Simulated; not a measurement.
What DFT gives for Ca$_{2}$CuBr$_{2}$O$_{2}$

```
Cu O Ca Br
1.0
     0.10131    3.97685    0.06597
     3.81388    0.10131   -0.05853
     2.08797    1.89212   -8.91738
Cu O Ca Br
1 2 2 2
Direct
  0.01018 0.01629 0.99052
  0.49208 0.01531 0.99405
  0.99943 0.50294 0.00199
  0.41075 0.41671 0.18905
  0.58260 0.58769 0.82188
  0.18299 0.15606 0.66979
  0.82654 0.83877 0.33614
```

The numbers come from plane-wave PAW DFT: r2SCAN, collinear spin, 500 eV, 5×5×2 (shifted by 0, 0.5, 0.5 steps) k points, fermi-dirac occupations (width 0.0218 eV). Nothing was relaxed.

The state carries no moments; the state need not be the lowest.

Task: What is the formation energy?

Result: -2.11 eV an atom against the elements' usual phases (free molecules for gases, crystals otherwise, with no correction for O₂ or N₂), so it is bound against them; other compounds may still compete. Relaxing would lower it.

Task: Describe some of the short contacts.

Result: Cu–O at 1.88 Å: least valence density 0.74 e/Å³ and ELF 0.22 there. Ca–O at 2.38 Å: least valence density 0.27 e/Å³ and ELF 0.09 there. Br–Cu at 2.87 Å: least valence density 0.18 e/Å³ and ELF 0.12 there. These are pseudo-fields; inside the PAW spheres they differ from the all-electron ones.

Task: Give the Bader charges.

Result: Bader charges in e: Ca +1.59, Cu +1.00, Br -0.79, O -1.30. In the mean Ca gives up most and O takes most.

Task: Is there a gap?

Result: It is a metal, with about 1.1 states/eV a cell as the mean within 0.25 eV of the Fermi level, mostly Cu d (53 %) and O p (34 %).

Task: Where is the largest force?

Result: The largest is on Ca4: 1.20 eV/Å, components (0.04, -0.12, 1.19). It makes 46° with the line to a nearest neighbour, O2 at 2.54 Å.

Origin: a strained cell with displaced atoms, so it need not be a known compound. Caveats: an odd electron count with no moments left, so an order that this cell can't hold may lie lower; the k mesh is coarse if the cell is a metal.

Timing: the run behind this (7 atoms in its input) took 2.7 min (wall time) on one thread (processor not recorded). The program was a development build.
